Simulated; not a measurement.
Runs of the program on WC. Symmetry: Cmmm, No. 65, orthorhombic system. Conventional cell: a = 3.281 Å, b = 4.236 Å, c = 4.309 Å, α = 90.00°, β = 90.00°, γ = 90.00°. W (site symmetry mmm) is surrounded by 4 W at 2.68 Å and 8 C at 2.71 to 3.02 Å. C (site symmetry mmm) has 4 C at 2.68 Å and 8 W at 2.71 to 3.02 Å as nearest neighbours. The cell was built by a generator and needn't be a form met in nature.

```tsv
level	gap on the mesh (eV)	pressure (GPa)	relaxed volume (Å³/atom)
PBEsol+D3(BJ)	none	0.0	(a)
revPBE+D4	none	0.0	11.30
PBEsol+D4	none	0.0	11.15
RPBE+D4	none	0.0	(b)
RPBE+D3(BJ)	none	0.0	10.07
revPBE+D3(BJ)	none	0.0	11.23
```

Alike in all rows: task relaxation of cell and atoms; potentials or basis built-in PAW; no spin polarisation; cell relaxed; k mesh 10 × 10 × 6; cutoff (eV) 420; smearing fermi-dirac 0.05 eV.

Fill in the values left out.

(a) 11.04; (b) 11.27.

Caveats: the volume moved by over 15 %; the plane-wave basis is chosen anew once the cell has moved, so the energies of steps on either side of that aren't comparable; pairwise dispersion overbinds metals, which lowers pressure and volume; the PAW data sets come from PBE, with cores solved anew for the run's functional, which leaves a small shift of forces and pressure.

A k mesh can miss the band edges, and the runs leave out spin-orbit coupling on W.

A gap of «none» marks a metal or a gap under the smearing width.

Wall time of the runs with 2 atoms in the input: RPBE+D3(BJ) cell relaxation, 26 s; RPBE+D4 cell relaxation, 28 s; revPBE+D3(BJ) cell relaxation, 28 s; PBEsol+D3(BJ) cell relaxation, 30 s; revPBE+D4 cell relaxation, 31 s; PBEsol+D4 cell relaxation, 33 s. They ran on 2 threads of Arm Neoverse V1. This isn't a like-for-like benchmark. The hosts were shared with other jobs. The program was a development build.
